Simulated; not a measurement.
The elements of this relaxed trial crystal are hidden behind letters.

```
lattice vectors (Å)
   7.8177    0.0000    0.0000
   0.0000    6.6182    0.0000
  -1.2249    0.0000    7.7611
fractional positions
X 0.3592 0.2723 0.0547
X 0.6408 0.7723 0.9453
X 0.0434 0.9741 0.3483
X 0.9566 0.4741 0.6517
Z 0.6022 0.5084 0.1502
Z 0.3978 0.0084 0.8498
Z 0.3290 0.1220 0.3354
Z 0.1177 0.4962 0.9446
Z 0.8823 0.9962 0.0554
Z 0.6710 0.6220 0.6646
Z 0.8826 0.1271 0.5570
Z 0.1174 0.6271 0.4430
```

Level of theory: DFT PBE, scalar-relativistic, plane waves, PAW. Plane waves to 420 eV, a 4×4×4 mesh through Γ for the 12-atom cell and 0.02 eV Gaussian smearing; no spin polarisation.

* Space group: P2_1 (No. 4)
* Conventional cell: a = 7.818 Å, b = 6.618 Å, c = 7.857 Å, β = 99.0°
* Volume per atom: 33.46 Å³
* Density: 3.72 g/cm³
* Formation energy: −0.884 eV/atom
* Gap on the 4×4×4 mesh of the 12-atom cell: 3.09 eV

Energies are uncorrected and count from the elements' standard states at the same level.

Q: X is a d-block element of period 4 and Z is a p-block element of period 4. Which elements are they?

A: X = Zn, Z = Br, so the formula is ZnBr2. Density times volume gives a mean mass of 3.72 × 33.46/1.6605 = 75.0 u per atom, and this set has 75.1 u. Among the elements that the hints allow, noble gases aside, only these give it. Zn on its first site is surrounded by 4 Br at 2.43–2.48 Å; Zn on its second site is surrounded by 4 Br at 2.44–2.46 Å; Br on its first site has 2 Zn at 2.43–2.48 Å; 3 more sites not described.

Kohn–Sham gaps at this level usually fall short of measured ones. A later test with randomly moved atoms came back to the same energy, though modes that don't fit the test's cell weren't probed.

Wall-clock times with 12 atoms in the input, where recorded: PBE single point, 5.2 s; PBE cell relaxation, 46 s. They ran on 4 threads of Arm Neoverse V2. Launch command: `dft run input.yaml --threads 4 --pin off --max-ram 8192MiB --backend cpu --events-out ev --progress --plain --runs-dir out`. This isn't a like-for-like benchmark. The hosts were shared, and the program was a development build.
